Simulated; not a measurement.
# A single-point run on GaSb

One self-consistent run on GaSb (a known structure type filled with other elements, at an estimated volume), nothing relaxed, to see gap or metal, charges, bonding, and the stress on the cell.

Program: an electronic-structure code. Level of theory: DFT, r2SCAN, no spin polarisation, plane waves, PAW. These are calculated values, not measurements.

**What was measured.**

Gallium antimonide (GaSb), zinc-blende phase

Gallium antimonide is a III-V semiconductor that crystallises in the cubic zinc-blende (sphalerite) structure, space group F-43m. The values below are for bulk crystals and come from reference works, so they suit a general comparison better than a fine test.

The cubic lattice parameter is 6.0954 Å at room temperature [5]. The mass density is 5.61 g cm⁻³ [9], in keeping with that cell. X-ray diffraction gives a linear thermal expansion coefficient of (7.75 ± 0.5) × 10⁻⁶ /K near room temperature [1]. Under pressure at room temperature, the sphalerite phase transforms to a white-tin structure at 7.65 GPa [14], though reported pressures vary between studies.

Two values are given for each room-temperature elastic constant: 88.34 and 88.5 GPa for C11, 40.23 and 40.4 GPa for C12, and 43.2 and 43.22 GPa for C44 [7]. The members of each pair differ by less than one per cent. The Debye temperature is 265 K [5].

Raman scattering at room temperature, on material of natural isotopic composition, places the zone-centre TO mode at 223.6 cm⁻¹ and the LO mode at 232.6 cm⁻¹ [2]. Another compiled LO energy, 29.8 meV at room temperature [4], lies about 8 cm⁻¹ above the Raman value. The static relative permittivity is 15.7 [6] and the high-frequency dielectric constant 14.44 [7], both at room temperature. Another compilation recommends 13.8 for the high-frequency constant, so the ratio of the two constants cannot decide between the LO energies. The Raman value, a direct measurement of the zone-centre mode, is to be preferred.

The band gap is 0.73 eV at room temperature [3], and the electron effective mass at the conduction band minimum is 0.042 m0 [8]. Electroreflectance gives a spin-orbit splitting of 756 ± 15 meV for the valence band top at Γ, measured at 10 K [1], and 430 ± 10 meV for the valence band at L [1]. The splitting at Γ is about as large as the gap itself. It raises the valence band top by about a third of its size, so a calculation without spin-orbit coupling should be compared with a gap roughly 0.25 eV wider than the measured one.

Reflectivity at 297 K shows the E1 peak at 2.02 eV and the E2 peak at 4.3 eV [11]. Such peak positions need not coincide with critical-point energies fitted to a dielectric function. Spectroscopic ellipsometry at room temperature gives a real refractive index of 4.388 at 1.5 eV, 5.239 at 2.0 eV, 4.312 at 2.5 eV, 3.785 at 3.5 eV and 3.450 at 4.0 eV [12]. The index then drops steeply to 1.586 at 4.5 eV, and continues through 1.369 at 5.0 eV and 1.212 at 5.5 eV to 0.935 at 6.0 eV [12].

The enthalpy of formation from the elements at 298 K is −41.86 kJ/mol, and the standard entropy at the same temperature is 77.36 J/(mol K) [13]. The heat capacity at constant pressure is 11.60 cal/(K mol) at 298.15 K [10].

Sources

[1] a printed reference work, on lattice and electronic properties of gallium compounds
[2] a printed reference work, on zone-centre phonons in semiconductors and insulators
[3] a printed reference work, on III-V semiconductor compounds and epitaxial growth
[4] a printed reference work, on band and phonon properties of III-V semiconductors
[5] a printed reference work, on physico-chemical properties of semiconductors by crystal structure
[6] a printed reference work, on semiconductor lattice properties for microwave transistors
[7] a printed reference work, on physical properties of gallium antimonide semiconductor
[8] a printed reference work, on semiconductor band gaps, effective masses and alloying
[9] a printed reference work, on properties of III-V compound semiconductors
[10] a printed reference work, on standard thermochemical properties of inorganic compounds
[11] a printed reference work, on reflectivity peaks and spin-orbit splittings of zinc-blende semiconductors
[12] a printed reference work, on physical properties of gallium antimonide and indium nitride
[13] a printed reference work, on standard thermodynamic data of elements and compounds
[14] a printed reference work, on physical properties of gallium arsenide and gallium antimonide

Compared below:

From a printed reference work, data compilation, for a bulk crystal of GaSb at 4.2 K: band gap 0.811 eV (direct).

How close the calculation comes is told below.

### Step 1. Geometry

It takes space group F-43m (No. 216, cubic). Conventional cell: a = 6.079 Å, b = 6.079 Å, c = 6.079 Å, α = 90.00°, β = 90.00°, γ = 90.00°. Ga (site symmetry -43m) has 4 Sb at 2.63 Å as nearest neighbours. Around Sb (site symmetry -43m) lie 4 Ga at 2.63 Å.

In its conventional cell, by symmetry (the run takes the cell typed in the input):

```cif
data_structure
_symmetry_space_group_name_H-M 'F-43m'
_symmetry_Int_Tables_number 216
_cell_length_a 6.0786
_cell_length_b 6.0786
_cell_length_c 6.0786
_cell_angle_alpha 90.000
_cell_angle_beta 90.000
_cell_angle_gamma 90.000
_cell_volume 224.60
loop_
_atom_site_label
_atom_site_type_symbol
_atom_site_symmetry_multiplicity
_atom_site_Wyckoff_symbol
_atom_site_fract_x
_atom_site_fract_y
_atom_site_fract_z
_atom_site_occupancy
Ga1 Ga 4 a 0.00000 0.00000 0.00000 1
Sb1 Sb 4 d 0.25000 0.25000 0.75000 1
```

Its first density is an earlier solution for the same cell, read from a checkpoint.

### Step 2. The run

Input file input.yaml:

```yaml
crystal:
  lattice:
    - [0.0, 3.039293, 3.039293]
    - [3.039293, 0.0, 3.039293]
    - [3.039293, 3.039293, 0.0]
  atoms:
    - { symbol: Ga, position: [0.0, 0.0, 0.0] }
    - { symbol: Sb, position: [0.25, 0.25, 0.25] }
  symmetry: { tolerance: 0.0003 }
kpoints:
  mp_grid: { grid: [7, 7, 7], shift: [0, 0, 0] }
  band_path:
    path:
      - [0.0, 0.0, 0.0]
      - [-0.5, -0.5, 0.0]
      - [-0.375, -0.375, 0.25]
      - [-0.375, 0.0, 0.375]
      - [0.0, 0.0, 0.0]
      - [0.0, 0.0, 0.5]
      - [-0.5, -0.25, 0.25]
      - [-0.5, -0.5, 0.0]
    npoints: 8
magnetization:
  spin_polarized: false
scf:
  occupations: { method: fermi_dirac, width: 0.0233 }
  lower_state_search: "off"
  max_iter: 200
hamiltonian:
  pseudopotentials: { kind: paw }
  xc: r2scan
basis:
  ecutwfc: 500
  fft_grid_basis: typed
output:
  forces: true
  stress: true
  eigenvalues: true
  bader: true
  populations: true
  elf: true
  write_potential: true
  volumetric_format: npy
  dos:
    e_range: [-12, 8]
    de: 0.05
    projected: { site_lists: { Ga: [Ga], Sb: [Sb] } }
checkpoint:
  read: saved_state
```

The program printed:

```text
Warning: RAYON_NUM_THREADS=1 ignored (pool sized by the plan → 1); use --threads N
Engine: dft, x86_64-unknown-linux-gnu
Pseudopotentials: kind: paw
Pseudopotential: Ga, paw, valence charge 13, recommended cutoff 500 eV (meta_gga), Ga.paw
Pseudopotential: Sb, paw, valence charge 15, recommended cutoff 500 eV (meta_gga), Sb.paw
Functional definition: r2SCAN
  parameter k0 = 0.174
  parameter k1 = 0.065
  parameter a1 = 4.9479
  exchange = r2scan_x(k0 = k0, k1 = k1, a1 = a1)
  correlation = r2scan_c
Crystal: 2 atoms, lattice volume = 56.150 Å³
Basis set: ecut = 500 eV, 1411 PW (Γ), exchange–correlation on 128×128×128 points (64 copies of the dense FFT grid, shifted against one another)
Bands: 18, of which v1, the nominal top of the filled ones, is band 14 counted from 1 (13 counted from 0)
Symmetry: 24 space group operations
Space group: F-43m (ITA 216), of the structure as read, at distance tolerance 1.1e-3 Å
k-points: 20 of 343 (time reversal used)
Non-local potential: Ga, projectors of the file, l = 0: 2, l = 1: 2, l = 2: 3, l = 3: 1
Non-local potential: Sb, projectors of the file, l = 0: 2, l = 1: 2, l = 2: 2, l = 3: 2
PAW form: soft (Blöchl's): semilocal exchange-correlation on the pseudo side does not see the compensation charge
PAW frozen core: Ga, regenerated for the run's functional (the file was generated under x = pbe(κ = 0.804, μ = 0.2195149727645171), c = pbe(β = 0.06672455060314922))
PAW frozen core: Sb, regenerated for the run's functional (the file was generated under x = pbe(κ = 0.804, μ = 0.2195149727645171), c = pbe(β = 0.06672455060314922))
PAW one-centre angular grid: Ga, 590 points (default); XC on 160 Gauss nodes
PAW one-centre angular grid: Sb, 590 points (default); XC on 160 Gauss nodes
Initial density: read from a saved state, or passed on in memory by an earlier SCF of this step, an earlier step, the calling program or the single point that the run made first
Initial wavefunctions: pseudopotential atomic-orbital guess
Functional: x = r2scan, c = r2scan; τ floored in thin density (d = 2e-4 eV/Å³)
iter 1 solved again at ethr=1.41e-6 eV; its pass at ethr=3.10e-3 eV (dr2=3.95e-4 eV) is discarded
SCF iter   1: F=-10289.847349 eV  HF=-10289.849315 eV  |F-HF|=1.97e-3  |Δ(HF+E_count)|=         —  Δρ=1.05e-3  dr2=2.82e-4  dr2_τ=8.20e-4  ethr=1.41e-6  ⟨swp⟩=2.6  Hψ=2909  notcnv=0
preconditioner: auto → none  [insulator: Δε(μ)=0.617 eV  Ē_g=15.325 eV  σ=0.023 eV  W_gap=1.00  n_scr=14 (ndim 8)  ℏωp=21.0 eV  f_vac=0.081  D(μ)=0.00/eV (n_scr^D=0)  ε∞_Penn≈2.9]
SCF iter   2: F=-10289.847418 eV  HF=-10289.847350 eV  |F-HF|=6.85e-5  |Δ(HF+E_count)|=   1.96e-3  Δρ=5.25e-4  dr2=6.09e-5  dr2_τ=3.06e-6  ethr=1.01e-6  ⟨swp⟩=2.0  Hψ=600  notcnv=0
SCF iter   3: F=-10289.847428 eV  HF=-10289.847431 eV  |F-HF|=3.24e-6  |Δ(HF+E_count)|=   8.12e-5  Δρ=8.13e-5  dr2=3.22e-6  dr2_τ=7.07e-8  ethr=2.17e-7  ⟨swp⟩=2.0  Hψ=601  notcnv=0
SCF iter   4: F=-10289.847432 eV  HF=-10289.847431 eV  |F-HF|=3.23e-7  |Δ(HF+E_count)|=   1.19e-7  Δρ=2.06e-5  dr2=1.70e-7  dr2_τ=9.52e-9  ethr=1.15e-8  ⟨swp⟩=2.0  Hψ=540  notcnv=0
SCF iter   5: F=-10289.847432 eV  HF=-10289.847432 eV  |F-HF|=1.46e-8  |Δ(HF+E_count)|=   4.44e-7  Δρ=6.13e-6  dr2=1.17e-8  dr2_τ=3.92e-10  ethr=3.57e-10  ⟨swp⟩=9.8  Hψ=2657  notcnv=0
SCF 1 converged in 5 iterations: F = -10289.847432 eV  dr2 = 1.17e-8
NSCF: frozen V_eff on 57 k-points
SCF converged after 5 iterations
Free energy (F): -10289.847432 eV
Harris-Foulkes:  -10289.847432 eV  (|F-HF|=1.46e-8)
Internal energy: -10289.847432 eV  (E = F + TS)
E sigma→0 (E₀):  -10289.847432 eV
Entropy (-TS):   -0.000000 eV (-0.000 meV/atom)
Fermi energy:    8.099182 eV
--- Per-component energies (eV) ---
  E_band       = -273.598985
  E_kinetic    = 322.116984
  E_local      = -3891.064966  (includes V_loc(G=0)·N_el)
  E_nonlocal   = 790.343717
  E_hartree    = 1795.153194
  E_xc         = -189.597597
  E_vxc        = -162.132630  (∫ρ·V_xc dr)
  E_paw        = -6606.561800  (= ΣΔE_a)
  E_vpaw       = -933.239293  (= ΣTr[D̂ρ^β])
  E_aug_tail   = -0.000037  (compensation charges beyond the density's cutoff)
  E_vtau       = 10.070479  (kinetic-family band-sum trace: ∫τ·v_τ [+ j·A + Jᵃ·Aᵃ] dr)
  E_ewald      = -2510.089894
  E_core_change = -0.147033  (= ΣΔE_core)
  E_smearing   = -0.000000  (= −TS)
  E_closure    = 0.000000  (closes the sum)
  Σ components = -10289.847432   (vs F -10289.847432, Δ=0.00e0)
--- Forces (eV/Å), atoms counted from 1 ---
  atom   1  Ga     0.00000000    -0.00000000    -0.00000000
  atom   2  Sb    -0.00000000     0.00000000     0.00000000
  max |Σ_I F_I| component: 1.85e-17 eV/Å
--- Stress (GPa, compression-positive) ---
        1.481654       0.000000      -0.000000
        0.000000       1.481654       0.000000
        0.000000       0.000000       1.481654
  P = ⅓ Tr σ = 1.4817 GPa (14.817 kbar)
--- Band table (eV; the first three rows and the last of 20) ---
  k-point 0: bands = ["-21.7452", "-21.7452", "-21.7452", "-21.7183", "-21.7183", "-7.7380", "-7.7380", "-7.7380", "-7.6782", "-7.6782", "-4.2879", "7.7795", "7.7795", "7.7795", "8.3934", "10.7643", "10.7643", "10.7643"]
  k-point 1: bands = ["-21.7451", "-21.7445", "-21.7445", "-21.7182", "-21.7182", "-7.7445", "-7.7352", "-7.7352", "-7.6786", "-7.6786", "-4.0625", "5.5060", "7.4393", "7.4393", "9.1967", "11.2278", "11.2278", "11.8118"]
  k-point 2: bands = ["-21.7447", "-21.7431", "-21.7431", "-21.7178", "-21.7178", "-7.7588", "-7.7293", "-7.7293", "-7.6790", "-7.6790", "-3.4332", "3.0864", "6.9007", "6.9007", "8.8370", "11.7779", "11.7779", "14.1268"]
  k-point 19: bands = ["-21.7448", "-21.7417", "-21.7382", "-21.7189", "-21.7159", "-7.7839", "-7.7162", "-7.7118", "-7.6852", "-7.6789", "-1.6623", "0.8978", "3.9802", "4.9553", "10.6974", "12.6856", "13.3090", "13.5579"]
--- Löwdin populations: 2 sites ---
  site symbol       q [e]
     0     Ga     13.2886
     1     Sb     14.6657
  spilling = 0.001631 (of n_electrons = 28.000000)
--- Bader charges: 2 sites ---
  site symbol  charge [e]  shift [e]
     0     Ga      0.3757     0.0008
     1     Sb     -0.3757     0.0008
  estimated error of the sums over rays = 3.0e-4 e
```

It took 30 s on 1 thread of an x86-64 CPU, shared host; peak memory 0.61 GiB.

### Step 3. How far from equilibrium

All forces vanish by the symmetry of the sites.

Principal stresses (compression positive): 1.48, 1.48, 1.48 GPa; their mean, the pressure, is 1.48 GPa.

### Step 4. The band path (bands.tsv)

bands.tsv at the labelled points (eV, zero at the valence-band top on the mesh):

```tsv
point	band 12	band 13	band 14	band 15	band 16	band 17
Γ	0.00	0.00	0.00	0.61	2.98	2.98
X	-7.12	-2.76	-2.76	1.11	1.45	9.44
U	-6.92	-3.84	-2.35	1.64	4.24	7.21
K	-6.92	-3.84	-2.35	1.64	4.24	7.21
Γ	0.00	0.00	0.00	0.61	2.98	2.98
L	-6.67	-1.24	-1.24	0.74	4.03	4.03
W	-6.97	-3.57	-3.34	4.10	4.64	4.87
X	-7.12	-2.76	-2.76	1.11	1.45	9.44
```

The same bands between the corners:

```
distance (1/Å)  band 14  band 15
          0.00     0.00     0.61
          0.26    -0.73     2.00
          0.52    -1.79     1.45
          0.78    -2.51     1.08
          1.03    -2.76     1.11
          1.12    -2.74     1.22
          1.22    -2.66     1.35
          1.31    -2.53     1.48
          1.40    -2.35     1.64
          1.56    -2.54     2.30
          1.72    -2.78     3.45
          1.87    -2.54     2.30
          2.03    -2.35     1.64
          2.31    -1.61     2.19
          2.58    -0.76     2.30
          2.85    -0.18     1.80
          3.13     0.00     0.61
          3.35    -0.27     1.42
          3.58    -0.76     1.16
          3.80    -1.12     0.85
          4.02    -1.24     0.74
          4.21    -1.45     1.63
          4.39    -2.03     2.65
          4.57    -2.78     3.45
          4.75    -3.34     4.10
          4.88    -3.26     3.23
          5.01    -3.08     2.18
          5.14    -2.86     1.41
          5.27    -2.76     1.11
```

### Step 5. Total and projected density of states

States per cell by energy window, from dos.tsv and pdos.tsv (tetrahedra; eV from the Fermi level):

```tsv
from	to	total	Ga s	Ga p	Sb s	Sb p
-4.5	-4.0	0.15	0.02	0.04	0.01	0.07
-4.0	-3.5	0.68	0.03	0.26	0.02	0.37
-3.5	-3.0	0.67	0.03	0.25	0.02	0.37
-3.0	-2.5	0.85	0.02	0.31	0.01	0.50
-2.5	-2.0	0.77	0.01	0.27	0.01	0.47
-2.0	-1.5	0.67	0.01	0.22	0.00	0.43
-1.5	-1.0	0.30	0.00	0.09	0.00	0.20
-1.0	-0.5	0.12	0.00	0.03	0.00	0.09
-0.5	0.0	0.00	0.00	0.00	0.00	0.00
0.0	0.5	0.00	0.00	0.00	0.00	0.00
0.5	1.0	0.06	0.02	0.01	0.01	0.01
1.0	1.5	0.38	0.10	0.09	0.05	0.12
1.5	2.0	0.93	0.22	0.23	0.09	0.32
```

On the mesh the valence top lies at -0.32 eV and the conduction bottom at 0.29 eV on this scale. The bands computed are complete only to about 2.7 eV above the Fermi level.

### Step 6. Charges

By element, from the tables in the log (a charge is positive for electrons lost): Löwdin charges also hold the electrons that the projection spills.

```tsv
element	atoms	Bader charge (e)	Bader volume (Å³)	Löwdin charge (e)
Ga	1	+0.38	20.3	-0.29
Sb	1	-0.38	35.8	+0.34
```

Löwdin charges rest on a small set of atomic orbitals that misses 0.2 % of the electrons, so they need not add up to the cell's charge and can differ from Bader's even in sign.

### Step 7. Real-space fields

Maps in the plane spanned by b and c at height 0.000 along a (axes of the input's cell), one cell: b runs left to right (13 points from zero), c bottom to top (13 points), 60° apart. Near the nuclei they are pseudo-fields.

Valence density. Ten steps from '0' (0.02 e/Å³) to '9' (52.60 e/Å³), finer at the low end (step k begins (100^(k/10) - 1)/99 of the way up):
```
7731000000013
2321000000001
1111000000000
0010000000000
0000000000000
0011100000000
0011110000000
0011111000000
0011111100000
1001111100111
2110111101123
7310000000137
9721000000127
```

ELF. Ten even steps from '0' (0.02) to '9' (1.00):
```
0012333233321
1112221111222
2222321000123
5555531000013
5677653100013
4555554210012
4543345431113
5543334553223
5653333565323
2575333575222
1257544575211
0125655565210
9012554455210
```

Atoms within 0.2 Å of the plane, in fractions of b and c: Ga at (0.00, 0.00).

Along short contacts, where the density is least:

```tsv
contact	length (Å)	minimum at (fraction)	density (e/Å³)	ELF
Ga1–Sb2	2.632	0.45	0.420	0.66
```

### Step 8. Results

| quantity | value |
| --- | --- |
| largest force | 0.000 eV/Å |
| pressure | 1.5 GPa |
| formation energy (elements from separate runs) | -0.23 eV/atom |
| gap (mesh and path) | 0.61 eV, direct |
| Bader charges | Ga +0.38, Sb -0.38 e |

There is a gap of 0.61 eV, direct at the points sampled; within 0.7 eV of the edges the states project mainly on Sb p (72 %) and Ga p (26 %) below and Ga s (32 %), Sb p (24 %) and Ga p (20 %) above. The run has no spin-orbit coupling, which matters for the gap with elements this heavy. At 1.5 GPa the cell is compressed and would expand. At the density minimum between Ga and Sb (2.63 Å) the ELF is 0.66 and the density 0.42 e/Å³, a shared, covalent-like contact. Ga loses most charge (+0.38 e on average) and Sb gains most (-0.38 e).

Measured gap of GaSb: 0.811 eV (direct; 4.2 K; a printed reference work, data compilation). This calculation gives 0.61 eV (-24.3 %). The calculation is for zero temperature, without spin-orbit coupling, at a pressure of 1.5 GPa, and reads a Kohn-Sham gap on the points sampled.
